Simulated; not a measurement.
The elements of this relaxed trial crystal are hidden behind letters.

```
lattice vectors (Å)
   1.7599    1.0161    8.8679
  -1.7599    1.0161    8.8679
   0.0000   -2.0321    8.8679
fractional positions
X 0.7880 0.7880 0.7880
X 0.2120 0.2120 0.2120
Z 0.0000 0.0000 0.0000
Q 0.1357 0.1357 0.1357
Q 0.7200 0.7200 0.7200
Q 0.8643 0.8643 0.8643
Q 0.2800 0.2800 0.2800
```

Level of theory: DFT PBE, scalar-relativistic, plane waves, PAW. Cutoff 420 eV, Γ-centred 12×12×12 mesh (7-atom cell), Gaussian smearing of 0.10 eV, no spin polarisation.

* Space group: R-3m (No. 166)
* Conventional cell: a = 3.520 Å, c = 26.604 Å
* Volume per atom: 13.59 Å³
* Density: 5.62 g/cm³
* Energy over the elements: −1.42 eV/atom
* Gap on the 12×12×12 mesh of the 7-atom cell: 0 eV (a metal)

Energies are uncorrected and count from the elements' standard states at the same level.

Question: X is a p-block element of period 4, Z is a p-block element of period 5 and Q is a p-block element of period 2. Which elements are they?

Answer: X = Ga, Z = Sn, Q = O, so the formula is Ga2SnO4. Density times volume gives a mean mass of 5.62 × 13.59/1.6605 = 46.0 u per atom, and this set has 46.0 u. Around Ga lie 1 O at 1.81 Å and 4 O at 2.03–2.07 Å; Sn has 6 O at 2.48 Å; around O on its first site lie 4 Ga at 2.03–2.07 Å; 1 more site not described. Other sets within the hints have nearly the same mass, so mass alone doesn't settle it; this one was computed.

The zero gap may come from the functional, which often closes small gaps. A structure relaxed within its symmetry needn't be a true minimum. Another cell of the same search, in P1, lies 194 meV/atom lower, so this cell isn't the stable form at this level.

Cost: 3 of the runs behind this (PBE cell relaxation; inputs of 7 atoms) took 20 s to 3 min of wall time each, on one thread of Intel Xeon 6975P-C (Granite Rapids). Launch command: `dft run input.yaml --threads 1 --pin off --max-ram 2560MiB --backend cpu --events-out ev --progress --plain --runs-dir out`. The hosts were shared, so the times are rough. The program was a development build.
